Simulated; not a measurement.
Theory: DFT PBE, scalar-relativistic, plane waves, PAW. All cells share a 420 eV cutoff and Γ-centred k meshes spaced at most about 0.3 Å⁻¹ (about 0.25 or finer for metals, 2π included). No spin polarisation.

Each guess is relaxed in cell and atoms at zero pressure, on a coarse mesh first where it starts far from rest and then on a converged one. The steps can't lower the symmetry of the start, but it can rise. Energies are static (0 K, no zero-point motion).

Two unrelaxed guesses for Pt₂C:

Guess 1.

```yaml
crystal:
  lattice:
    - [-4.20220, 4.20220, 4.20220]
    - [4.20220, -4.20220, 4.20220]
    - [4.20220, 4.20220, -4.20220]
  atoms:
    - { symbol: Pt, position: [0.50000, 0.75000, 0.25000] }
    - { symbol: Pt, position: [0.50000, 0.25000, 0.75000] }
    - { symbol: Pt, position: [0.25000, 0.75000, 0.50000] }
    - { symbol: Pt, position: [0.75000, 0.25000, 0.50000] }
    - { symbol: Pt, position: [0.25000, 0.50000, 0.75000] }
    - { symbol: Pt, position: [0.75000, 0.50000, 0.25000] }
    - { symbol: C, position: [0.50000, 0.00000, 0.50000] }
    - { symbol: C, position: [0.50000, 0.50000, 0.00000] }
    - { symbol: C, position: [0.00000, 0.50000, 0.50000] }
```

Guess 2.

```yaml
crystal:
  lattice:
    - [3.47156, 0.00000, 0.00000]
    - [0.00000, 3.47156, 0.00000]
    - [0.00000, 0.00000, 3.51035]
  atoms:
    - { symbol: Pt, position: [0.50000, 0.00000, 0.74132] }
    - { symbol: Pt, position: [0.00000, 0.50000, 0.25868] }
    - { symbol: C, position: [0.00000, 0.00000, 0.00000] }
```

Question: Do they relax into the same structure? If not, which is lower?

Answer: No. Guess 2 ends lower, by 0.54 eV/atom. Guess 1: Im-3m at 33.0 Å³/atom → Im-3m at 27.1 Å³/atom; Guess 2: P-4m2 at 14.1 Å³/atom → P-4m2 at 13.5 Å³/atom. Counting C atoms around Pt (those within 1.25 times the shortest such distance or 1.15 times the sum of covalent radii), the end of guess 1 and the end of guess 2 both have Pt 2. End of guess 1. Conventional cell: a = 7.875 Å. Pt is surrounded by 2 C at 1.97 Å and 4 Pt at 2.78 Å; C has 4 Pt at 1.97 Å. End of guess 2. Conventional cell: a = 2.830 Å, c = 5.073 Å. Pt is surrounded by 2 C at 2.02 Å and 8 Pt at 2.83–2.97 Å; around C lie 4 Pt at 2.02 Å.

Ends held by symmetry can be saddle points. Even the lowest of the cells shown lies +0.48 eV/atom against the elements. Spin–orbit coupling, which can matter for Pt, is left out. Some types were kept out of the candidates beforehand, so the set may lack a known form.
